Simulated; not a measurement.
An input:

```yaml
crystal:
  lattice:
    - [14.0, 0.0, 0.0]
    - [0.0, 14.4, 0.0]
    - [0.0, 0.0, 14.8]
  atoms:
    - { symbol: Ti, position: [0.5, 0.5, 0.5], spin: 2.0 }
  symmetry: { detect: false, time_reversal: true }
hamiltonian:
  xc: lda
  pseudopotentials:
    kind: paw
    paw:
      Ti: "pseudopotentials/Ti.paw"
basis:
  ecutwfc: 420
  fft_grid_basis: typed
kpoints:
  mp_grid: { grid: [1, 1, 1], shift: [0, 0, 0] }
magnetization:
  spin_polarized: true
scf:
  occupations: { method: fermi_dirac, width: 0.01 }
output:
  write_density: true
  write_potential: true
  elf: true
  volumetric_format: npy
```

and its output:

```
Warning: the record states the generating functional pbe (its physics header spells it `PBE`), which answers neither for hamiltonian.xc's functional nor for the lda family's — results may be inconsistent (PPs are generated against a specific XC)
Engine: dft, aarch64-unknown-linux-gnu
Pseudopotentials: kind: paw
Pseudopotential: Ti, paw, valence charge 12, recommended cutoff 420 eV (normal) 
Functional definition: SPW92
  exchange = slater_x
  correlation = pw_c
Crystal: 1 atoms, lattice volume = 2983.680 Å³
Basis set: ecut = 420 eV, 58327 PW (Γ)
Bands: 11, of which v1, the nominal top of the filled ones, is band 6 counted from 1 (5 counted from 0)
Symmetry: 1 space group operations
k-points: 1
Non-local potential: Ti, projectors of the file, l = 0: 3, l = 1: 2, l = 2: 3, l = 3: 1
PAW form: soft (Blöchl's): semilocal exchange-correlation on the pseudo side does not see the compensation charge
PAW frozen core: Ti, regenerated for the run's functional, and the local potential with it (the file was generated under x = pbe(κ = 0.804, μ = 0.2195149727645171), c = pbe(β = 0.06672455060314922))
PAW one-centre angular grid: Ti, 590 points (default); XC on 64 Gauss nodes
Initial density: superposition of atomic densities (neutral atoms: chi_scale 0, normalization atom)
Starting moments: Σ|m| = 2 μB on 1 of 1 site
Initial wavefunctions: pseudopotential atomic-orbital guess
Functional: x = slater, c = lda
SCF iter   1: F=—  HF=-2443.509267 eV  |F-HF|=—  |Δ(HF+E_count)|=         —  Δρ=4.34e-3 (↑4.34e-3 ↓1.15e-3)  dr2=7.42e-1  dr2_m=1.76e-1  M=2.929 μB ∫|m|=2.934 μB  β_m=0.30  ethr=3.10e-3  ⟨swp⟩=7.0  Hψ=160  notcnv=0
Mixer restart at iter 1: flushing history
SCF iter   2: F=—  HF=-2443.636831 eV  |F-HF|=—  |Δ(HF+E_count)|=   1.28e-1  Δρ=1.42e-3 (↑1.42e-3 ↓7.48e-4)  dr2=8.86e-2  dr2_m=2.68e-2  M=2.740 μB ∫|m|=2.744 μB  β_m=0.37  ethr=3.10e-3  ⟨swp⟩=3.0  Hψ=58  notcnv=0  defer=1
SCF iter   3: F=—  HF=-2443.803371 eV  |F-HF|=—  |Δ(HF+E_count)|=         —  Δρ=5.06e-3 (↑5.06e-3 ↓4.81e-4)  dr2=1.91e-1  dr2_m=1.80e-1  M=2.809 μB ∫|m|=2.815 μB  β_m=0.37  ethr=7.38e-4  ⟨swp⟩=2.5  Hψ=37  notcnv=0  defer=1
Mixer restart at iter 3: flushing history
SCF iter   4: F=—  HF=-2443.814131 eV  |F-HF|=—  |Δ(HF+E_count)|=   1.08e-2  Δρ=3.28e-3 (↑3.28e-3 ↓3.75e-4)  dr2=7.66e-2  dr2_m=7.76e-2  M=2.848 μB ∫|m|=2.854 μB  β_m=0.68  ethr=7.38e-4  ⟨swp⟩=3.5  Hψ=35  notcnv=0  defer=1
SCF iter   5: F=—  HF=-2443.844221 eV  |F-HF|=—  |Δ(HF+E_count)|=   3.01e-2  Δρ=1.33e-3 (↑1.33e-3 ↓2.46e-4)  dr2=4.45e-2  dr2_m=1.35e-2  M=3.106 μB ∫|m|=3.113 μB  β_m=0.76  ethr=6.39e-4  ⟨swp⟩=3.0  Hψ=41  notcnv=0  defer=1
SCF iter   6: F=—  HF=-2443.856791 eV  |F-HF|=—  |Δ(HF+E_count)|=   1.26e-2  Δρ=8.40e-4 (↑8.40e-4 ↓1.04e-4)  dr2=5.66e-3  dr2_m=5.07e-3  M=3.030 μB ∫|m|=3.037 μB  β_m=0.88  ethr=3.71e-4  ⟨swp⟩=3.5  Hψ=45  notcnv=0  defer=1
SCF iter   7: F=—  HF=-2443.860083 eV  |F-HF|=—  |Δ(HF+E_count)|=   3.29e-3  Δρ=7.13e-4 (↑7.13e-4 ↓6.97e-5)  dr2=7.19e-3  dr2_m=3.32e-3  M=3.141 μB ∫|m|=3.148 μB  β_m=0.71  ethr=4.72e-5  ⟨swp⟩=4.5  Hψ=63  notcnv=0  defer=1
...
SCF iter   9: F=-2443.862509 eV  HF=-2443.862509 eV  |F-HF|=1.25e-8  |Δ(HF+E_count)|=  4.72e-10  Δρ=8.50e-7 (↑2.31e-7 ↓8.50e-7)  dr2=1.33e-8  dr2_m=4.07e-9  M=3.234 μB ∫|m|=3.241 μB  ethr=1.10e-10  ⟨swp⟩=2.0  Hψ=93  notcnv=0
SCF 2 converged in 9 iterations: F = -2443.862509 eV  dr2 = 1.33e-8
WARN: The output density's exchange-correlation potential varies sharply where the density is thin. Do not read a vacuum level from v_tot or v_xc, or from such a field of the output density. On a cell that repeats whose density bears no net charge and no dipole along the vacuum's axis use v_es (v_loc + v_h of the components); under efield.dipole_correction with no amplitude use v_es + v_field, which holds any external_charges[].barrier, or the levels of the report's work_function block, which leave it out; under a non-zero efield.amplitude the vacuum is tilted and has no level; on a cell that repeats and bears such a dipole with no correction it is tilted too, and efield.dipole_correction with no amplitude gives each side of its ramp a level where efield: is served; in a cell that repeats whose density bears a net charge (total_charge, or a fill off its count) it is curved and has none; of a slab under crystal.periodic whose density bears no net charge use v_es, which has a level on each side, short of where the two are joined; of another it falls or rises all the way out and has none; of a slab beside external_charges read slab_vacuum_level instead, which it has where they leave it neutral. The grid or the basis barely resolves most such structure, and the values can differ between equally converged runs; as a rule a tighter scf.convergence.dr2_threshold does not remove it. Where the density itself ripples (under the LDA too) a higher basis.ecutwfc lessens it. The files hold the spikes' plane waves up to the density's cutoff. Files: v_tot_of_output_density and the like, and their columns of v_z.tsv (output.write_potential); v_xc_of_output_density and the like, and their columns of v_comp_z.tsv (output.write_potential_components). Measured: with its Gaussian average of σ = 0.25 Å subtracted twice, the exchange-correlation potential is over 0.1 eV at 2 of the grid points where the equally averaged density (valence and model cores) is under 1e-3 e/Å³, and 0.106 eV at the most among them, at an averaged density of 1.3e-6 e/Å³. The input density's (outcome.potential() and, of a run that writes arrays, v_tot and v_xc) is over 0.1 eV, so measured, at 2 points of its own thin density, 0.106 eV at the most. See output.write_potential in the manual, Limitations
SCF converged after 46 iterations
Stability not told: the SCF's own minimisation came to no verdict on its close, and a probe of this close gave no reading; the lowest value that the minimisation read is 2.5e-2 (residual 1.8e-4): no lower mode is shown, and none is ruled out
Magnetization: 3.2342 μB (7.6171 up, 4.3829 down)
Absolute magnetization: 3.2397 μB (∫|ρ↑−ρ↓|, with the PAW one-centre terms)
Spin contamination: 0.0040 ħ² per cell (⟨S²⟩ above its minimum at these occupations)
Per-site moments (μB) at R_I (Å): [(3.234278798184171, 5.775)]
Free energy (F): -2443.862509 eV
Harris-Foulkes:  -2443.862509 eV  (|F-HF|=1.14e-11)
Internal energy: -2443.849187 eV  (E = F + TS)
E sigma→0 (E₀):  -2443.855848 eV
Entropy (-TS):   -0.013322 eV (-13.322 meV/atom)
Fermi energy:    -3.243790 eV
--- Per-component energies (eV) ---
  E_band       = -349.229706
  E_kinetic    = 269.248428
  E_local      = -2524.834718  (includes V_loc(G=0)·N_el)
  E_nonlocal   = 20.535173
  E_hartree    = 1088.238632
  E_xc         = -90.265128
  E_vxc        = -113.415022  (∫ρ·V_xc dr)
  E_paw        = -1002.924954  (= ΣΔE_a)
  E_vpaw       = -177.240959  (= ΣTr[D̂ρ^β])
  E_aug_tail   = 0.000104  (compensation charges beyond the density's cutoff)
  E_ewald      = -204.172675
  E_core_change = 0.325950  (= ΣΔE_core)
  E_smearing   = -0.013322  (= −TS)
  E_closure    = -0.000000  (closes the sum)
  Σ components = -2443.862509   (vs F -2443.862509, Δ=0.00e0)
--- Band table (eV) ---
  k-point 0 ↑: bands = ["-60.3750", "-37.0117", "-36.9925", "-36.9925", "-4.3182", "-3.3401", "-3.3401", "-3.2486", "-3.0088", "-3.0087", "-1.3649"]
  k-point 0 ↓: bands = ["-58.4284", "-35.0770", "-35.0546", "-35.0546", "-3.2390", "-1.6549", "-1.6548", "-1.3904", "-1.2131", "-1.2131", "-0.7672"]
```

Launched by

```sh
dft run input.yaml --threads 4 --pin off --max-ram 8192MiB --backend cpu --events-out ev --progress --plain --runs-dir out
```

On 4 threads of Arm Neoverse V1 (shared host) this took about 55 s of wall time and 200 s of CPU time, with 1.4 GiB at the peak.
